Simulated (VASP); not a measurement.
A run of VASP 6.6.1 is set up as follows.

The input POSCAR:

```
SnS
1.0
    3.6631762100      0.0000000000      0.0000000000
    0.0000000000      3.6631762100      0.0000000000
    0.0000000000      0.0000000000      3.6631762100
Sn S
1 1
Direct
    0.0000000000      0.0000000000      0.0000000000
    0.5000000000      0.5000000000      0.5000000000
```

INCAR.step1

```
SYSTEM = SnS
ALGO = Normal
EDIFF = 1E-5
ENCUT = 520
GGA = PE
ISIF = 2
ISMEAR = -1
LASPH = .TRUE.
LCHARG = .FALSE.
LREAL = .FALSE.
LWAVE = .TRUE.
NBANDS = 17
NELM = 60
PREC = Accurate
SIGMA = 0.05
```

File INCAR.step2:

```
SYSTEM = SnS
ALGO = Normal
EDIFF = 1E-7
ENCUT = 520
GGA = PE
HFSCREEN = 0.3
ISIF = 2
ISMEAR = -1
ISTART = 1
LASPH = .TRUE.
LCHARG = .FALSE.
LHFCALC = .TRUE.
LREAL = .FALSE.
LWAVE = .FALSE.
NBANDS = 17
NELM = 60
PREC = Accurate
PRECFOCK = Normal
SIGMA = 0.05
```

The input KPOINTS:

```
k-points
0
G
  4 4 4
  0 0 0
```

The input KPOINTS_OPT:

```
path GXMGRX,MR
8
line-mode
reciprocal
 0.0000000000  0.0000000000  0.0000000000  G
 0.0000000000  0.5000000000  0.0000000000  X

 0.0000000000  0.5000000000  0.0000000000  X
 0.5000000000  0.5000000000  0.0000000000  M

 0.5000000000  0.5000000000  0.0000000000  M
 0.0000000000  0.0000000000  0.0000000000  G

 0.0000000000  0.0000000000  0.0000000000  G
 0.5000000000  0.5000000000  0.5000000000  R

 0.5000000000  0.5000000000  0.5000000000  R
 0.0000000000  0.5000000000  0.0000000000  X

 0.5000000000  0.5000000000  0.0000000000  M
 0.5000000000  0.5000000000  0.5000000000  R
```

Potentials or basis: VASP PAW PBE potentials, release 64 (Sn_d, S).

Launch:

```console
$ cat potpaw_PBE.64/Sn_d/POTCAR potpaw_PBE.64/S/POTCAR > POTCAR
$ cp INCAR.step1 INCAR
$ mpirun -np 1 vasp_std > vasp.out
$ cp INCAR.step2 INCAR
$ mpirun -np 1 vasp_std > vasp.out
```

Question: What does it give for the pressure?

Answer: -6.0 GPa.

Question: Estimate the band gap along the path.

Answer: None (metal or under the smearing width).

Levels at the corners of the path, in eV from the Fermi level:
```
point  band 7  band 8  band 9  band 10  band 11  band 12  band 13  band 14
    Γ   -6.09   -2.01   -2.01    -2.01     5.27     5.27     6.48     6.48
    X   -8.74   -0.91   -0.91     0.26     0.33     3.86     3.86     7.36
    X   -8.74   -0.91   -0.91     0.26     0.33     3.86     3.86     7.36
    M   -6.29   -5.02   -5.02    -0.55     4.33     4.33     5.69     7.23
    M   -6.29   -5.02   -5.02    -0.55     4.33     4.33     5.69     7.23
    Γ   -6.09   -2.01   -2.01    -2.01     5.27     5.27     6.48     6.48
    Γ   -6.09   -2.01   -2.01    -2.01     5.27     5.27     6.48     6.48
    R   -4.58   -3.05   -3.05    -3.05    -0.59    -0.59    -0.59    13.82
    R   -4.58   -3.05   -3.05    -3.05    -0.59    -0.59    -0.59    13.82
    X   -8.74   -0.91   -0.91     0.26     0.33     3.86     3.86     7.36
    M   -6.29   -5.02   -5.02    -0.55     4.33     4.33     5.69     7.23
    R   -4.58   -3.05   -3.05    -3.05    -0.59    -0.59    -0.59    13.82
```

Caveat: the k mesh is coarse (spacing up to 0.43 Å⁻¹), so the values aren't converged, least of all with exact exchange; the PAW data sets were made with another functional, which shifts forces and pressure a little; spin-orbit coupling is left out, which moves the levels of the heavy elements.

Cost: the HSE03 band structure behind this (2 atoms in its input) took 19 min on one MPI rank of Intel Xeon 6975P-C (Granite Rapids). The host was shared with other jobs.
